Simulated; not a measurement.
RbAgBr2, ordered on the rocksalt lattice (P4/mmm) with 4 atoms a cell, relaxed with r2SCAN: 3 runs, each a calculation of independent-particle optics. It is tetragonal, P4/mmm (No. 123); conventional cell a = 4.518 Å, c = 6.356 Å, 32.44 Å³ an atom. Rb has 6 Br at 3.18–3.19 Å; Br has 2 Rb at 3.18 Å and 4 Ag at 3.19 Å; Ag has 6 Br at 3.18–3.19 Å; Br has 2 Ag at 3.18 Å and 4 Rb at 3.19 Å. (Calculated; spin-unpolarised; the phase may be known or hypothetical.)

```yaml
crystal:
  lattice:
    - [4.51799, 0.00000, 0.00000]
    - [0.00000, 4.51799, 0.00000]
    - [0.00000, 0.00000, 6.35632]
  atoms:
    - { symbol: Rb, position: [0.00000, 0.00000, 0.00000] }
    - { symbol: Br, position: [0.00000, 0.00000, 0.50000] }
    - { symbol: Ag, position: [0.50000, 0.50000, 0.50000] }
    - { symbol: Br, position: [0.50000, 0.50000, 0.00000] }
```

On meshes this coarse, single peaks can be features of the mesh. No local fields, no excitons; the zone sum runs over the cells of the mesh, and ε∞ includes the bands left out of the spectrum. Up to four peaks are listed, those above 15 % of the tallest and inside the complete range; the four can differ from row to row.

```csv
functional,k mesh,broadening (eV),scissors (eV),range (eV),direct gap on the mesh before scissors (eV),ε∞ xx,ε∞ yy,ε∞ zz,complete up to (eV),tallest peaks of mean ε₂ (eV)
PBE,4×4×4,0.1,0.00,0–12,1.82,4.30,4.30,4.37,12.0,3.75 7.20 9.15 9.40
r2SCAN,4×4×4,0.1,0.00,0–12,2.40,3.76,3.76,3.81,12.0,4.30 7.70 9.20 9.90
PBE,4×4×4,0.1,1.29 (to HSE06),0–12,1.82,3.71,3.71,3.76,12.0,5.05 8.45 10.45 10.70
```

The fundamental gap is indirect (1.19 eV with PBE on 4×4×4); the table holds the direct one.

The runs are scalar-relativistic, without spin-orbit coupling.

Run times: 3 timed runs behind this (inputs of 4 atoms) took 13 to 24 s of wall time each, on 4 threads of Arm Neoverse V2. Launch command: `dft run input.yaml --threads 4 --pin off --max-ram 3686MiB --backend cpu --events-out ev --progress --plain --runs-dir out`. The hosts were shared, so the times are rough. The program was a development build.
